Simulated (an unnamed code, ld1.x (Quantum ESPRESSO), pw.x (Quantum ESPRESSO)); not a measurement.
Equation-of-state test of one ultrasoft potential (tantalum)

* Element: tantalum
* Generator: ld1.x (Quantum ESPRESSO) 7.5
* Type: ultrasoft
* Functional: PBE
* Relativity: scalar-relativistic
* Frozen core: [Xe] 4f14
* Valence charge: 5
* Reference configuration: 5d3 6s2 6p0
* Partial waves: 6s (bound): rcut 2.00, rcutus 2.75 bohr; 6s channel at 4.1 Ry: rcut 2.00, rcutus 2.75 bohr; 6p (bound, empty): rcut 3.50, rcutus 4.00 bohr; 6p channel at 0.85 Ry: rcut 3.50, rcutus 4.00 bohr; 5d (bound): rcut 2.60, rcutus 2.95 bohr; 5d channel at 2.7 Ry: rcut 2.60, rcutus 2.95 bohr; 5f channel at 0.45 Ry: rcut 3.70, rcutus 4.85 bohr; 5f channel at 1.2 Ry: rcut 3.70, rcutus 4.85 bohr
* Local potential: all-electron potential smoothed inside 2.65 bohr (lloc = -2)
* Core correction: a·sin(br)/r model core inside 1.95 bohr
* Augmentation charge: PSQ, inside the norm-conserving radii

Crystal test: diamond Ta in pw.x 7.5, no spin, 8³ k-points, Fermi–Dirac smearing 0.01 Ry, cutoffs 40/320 Ry. The lattice is a test structure that the element need not adopt, and mesh and smearing are coarse.

pw.x input:

```
&control
  calculation='scf', prefix='x', pseudo_dir='./', outdir='./tmp', tstress=.true., disk_io='low'
/
&system
  ibrav=0, nat=2, ntyp=1, ecutwfc=40, ecutrho=320, nbnd=12,
  occupations='smearing', smearing='fd', degauss=0.01
/
&electrons
  conv_thr=1e-09, mixing_beta=0.4, electron_maxstep=70
/
ATOMIC_SPECIES
Ta 1.0 Ta.UPF
CELL_PARAMETERS angstrom
  0.00000000 3.05409287 3.05409287
  3.05409287 0.00000000 3.05409287
  3.05409287 3.05409287 0.00000000
ATOMIC_POSITIONS crystal
Ta 0.0000 0.0000 0.0000
Ta 0.2500 0.2500 0.2500
K_POINTS automatic
8 8 8 0 0 0
```

```bash
pw.x < Ta.scf.in > Ta.scf.out
```

Problem. How does the run end?

Solution. Failed (c_bands: too many bands are not converged). The largest radius (4.85 bohr) exceeds half the bond length (2.50 bohr), so the spheres overlap, which is one possible source of error among others. Atomic configuration tests: test run stopped at test 4 of 7 (negative rho). The log shows:

```
Message from routine setup:
     using ibrav=0 with symmetry is DISCOURAGED, use correct ibrav instead
     lattice parameter (alat)  =       8.1620  a.u.
     unit-cell volume          =     384.4796 (a.u.)^3
     number of electrons       =        10.00
     number of Kohn-Sham states=           12
     kinetic-energy cutoff     =      40.0000  Ry
     charge density cutoff     =     320.0000  Ry
     scf convergence threshold =      1.0E-09
     Exchange-correlation= PBE
     number of k points=    29  Fermi-Dirac smearing, width (Ry)=  0.0100
     iteration #  1     ecut=    40.00 Ry     beta= 0.40
     total energy              =     -23.11718078 Ry
     estimated scf accuracy    <       1.43166411 Ry
     iteration #  2     ecut=    40.00 Ry     beta= 0.40
     total energy              =     -23.55824249 Ry
     estimated scf accuracy    <       0.12168883 Ry
     iteration #  3     ecut=    40.00 Ry     beta= 0.40
     c_bands:  1 eigenvalues not converged
     c_bands:  2 eigenvalues not converged
     c_bands:  5 eigenvalues not converged
     c_bands:  2 eigenvalues not converged
     [... 8 repeated lines left out ...]
     total energy              =     -23.75899169 Ry
     estimated scf accuracy    <       0.03576347 Ry
     iteration #  4     ecut=    40.00 Ry     beta= 0.40
     [... 25 repeated lines left out ...]
     total energy              =     -23.95121853 Ry
     estimated scf accuracy    <       0.00061677 Ry
     iteration #  5     ecut=    40.00 Ry     beta= 0.40
     Error in routine c_bands (1):
     too many bands are not converged
```
